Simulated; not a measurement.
The calculation used DFT PBE, scalar-relativistic, plane waves, PAW. All cells share a 420 eV cutoff and Γ-centred k meshes spaced at most about 0.3 Å⁻¹ (about 0.25 or finer for metals, 2π included). No spin polarisation.

These are static total energies at zero pressure.

Compare these two cells of NbSnSe4, each relaxed at this level.

A.

```yaml
crystal:
  lattice:
    - [-3.58856, 4.01734, 5.64878]
    - [3.58856, -4.01734, 5.64878]
    - [3.58856, 4.01734, -5.64878]
  atoms:
    - { symbol: Nb, position: [0.00000, 0.00000, 0.50000] }
    - { symbol: Nb, position: [0.00000, 0.50000, 0.00000] }
    - { symbol: Sn, position: [0.00000, 0.00000, 0.00000] }
    - { symbol: Sn, position: [0.50000, 0.00000, 0.50000] }
    - { symbol: Se, position: [0.22904, 0.25006, 0.52102] }
    - { symbol: Se, position: [0.77096, 0.74994, 0.47898] }
    - { symbol: Se, position: [0.22904, 0.70802, 0.97898] }
    - { symbol: Se, position: [0.77096, 0.29198, 0.02102] }
    - { symbol: Se, position: [0.23657, 0.24775, 0.98882] }
    - { symbol: Se, position: [0.24107, 0.75225, 0.48882] }
    - { symbol: Se, position: [0.75894, 0.24775, 0.51118] }
    - { symbol: Se, position: [0.76343, 0.75225, 0.01118] }
```

B.

```yaml
crystal:
  lattice:
    - [3.69502, 0.00000, 0.00000]
    - [-1.84751, 3.19998, 0.00000]
    - [0.00000, 0.00000, 13.64062]
  atoms:
    - { symbol: Nb, position: [0.00000, 0.00000, 0.00000] }
    - { symbol: Sn, position: [0.00000, 0.00000, 0.50000] }
    - { symbol: Se, position: [0.66667, 0.33333, 0.37890] }
    - { symbol: Se, position: [0.33333, 0.66667, 0.62110] }
    - { symbol: Se, position: [0.66667, 0.33333, 0.88426] }
    - { symbol: Se, position: [0.33333, 0.66667, 0.11574] }
```

Problem. Which is lower in energy, and by how much?

Solution. They are level within the accuracy (3 meV/atom apart, with A the lower in these runs). A has space group Imma (No. 74), 27.1 Å³/atom and no gap on its mesh; B has Nb and Sn ordered on cadmium iodide sites, space group P-3m1 (No. 164), 26.9 Å³/atom and no gap. In A, around Nb lie 6 Se at 2.59–2.63 Å; Sn has 6 Se at 2.80–2.81 Å; Se on its first site has 1 Nb at 2.59 Å and 2 Sn at 2.81 Å; 1 more site not described. In B, Nb is surrounded by 6 Se at 2.65 Å; around Sn lie 6 Se at 2.70 Å; Se on its first site is surrounded by 3 Sn at 2.70 Å; 1 more site not described. Both come from invented guesses.

For metals, differences of a few meV/atom aren't resolved. Weakly bound directions are ill-defined at this level, which has no dispersion term (P-3m1), and this can change margins and order among such cells. In P-3m1 an odd number of electrons in the primitive cell allows no gap without spin; a larger cell or a magnetic state could open one. A magnetic state wasn't ruled out in cells without spin, among them P-3m1. Cells relaxed within their symmetry can be saddle points.
